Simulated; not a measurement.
The elements of this relaxed trial crystal are hidden behind letters.

```
lattice vectors (Å)
   5.3417    0.0000    0.0000
  -2.6709    4.6261    0.0000
   0.0000    0.0000    9.6826
fractional positions
X 0.0000 0.0000 0.5000
X 0.0000 0.0000 0.0000
X 0.6667 0.3333 0.2500
X 0.3333 0.6667 0.7500
Z 0.7272 0.6631 0.3773
Z 0.9359 0.2728 0.3773
Z 0.3369 0.0641 0.3773
Z 0.6631 0.9359 0.6227
Z 0.0641 0.7272 0.6227
Z 0.2728 0.3369 0.6227
Z 0.9359 0.6631 0.1227
Z 0.7272 0.0641 0.1227
Z 0.3369 0.2728 0.1227
Z 0.6631 0.7272 0.8773
Z 0.2728 0.9359 0.8773
Z 0.0641 0.3369 0.8773
```

Computed with DFT PBE, scalar-relativistic, plane waves, PAW. Settings of the last relaxation (16-atom cell): 420 eV, 6×6×4 k points, Gaussian smearing of 0.02 eV, no spin polarisation.

| Quantity | Value |
| --- | --- |
| Space group | P-31c (No. 163) |
| Conventional cell | a = 5.342 Å, c = 9.683 Å |
| Volume per atom | 14.95 Å³ |
| Density | 2.83 g/cm³ |
| Energy over the elements | −3.940 eV/atom |
| Gap on the 6×6×4 mesh of the 16-atom cell | 6.33 eV |

Energies are uncorrected and count from the elements' standard states at the same level.

Task: X is a d-block element of period 4 and Z is a p-block element of period 2. Which elements are they?

Result: X = Sc, Z = F, so the formula is ScF3. Density times volume gives a mean mass of 2.83 × 14.95/1.6605 = 25.5 u per atom, and this set has 25.5 u. Among the elements that the hints allow, noble gases aside, only these give it. Sc on a site of symmetry -3 has 6 F at 2.04 Å; Sc on a site of symmetry 32 has 6 F at 2.04 Å; F is surrounded by 2 Sc at 2.04 Å.

Kohn–Sham gaps at this level usually fall short of measured ones. This cell was reached by moving the atoms of another relaxed cell at random and relaxing again, last within the group found; it had no such test of its own.

Wall-clock times with 16 atoms in the input, where recorded: PBE single point, 11 s; PBE cell relaxation, 69 s. They ran on one thread of Arm Neoverse V2. Launch command: `dft run input.yaml --threads 1 --pin off --max-ram 2560MiB --backend cpu --events-out ev --progress --plain --runs-dir out`. The times give a sense of scale, and aren't a controlled comparison. The hosts were shared, and the program was a development build.
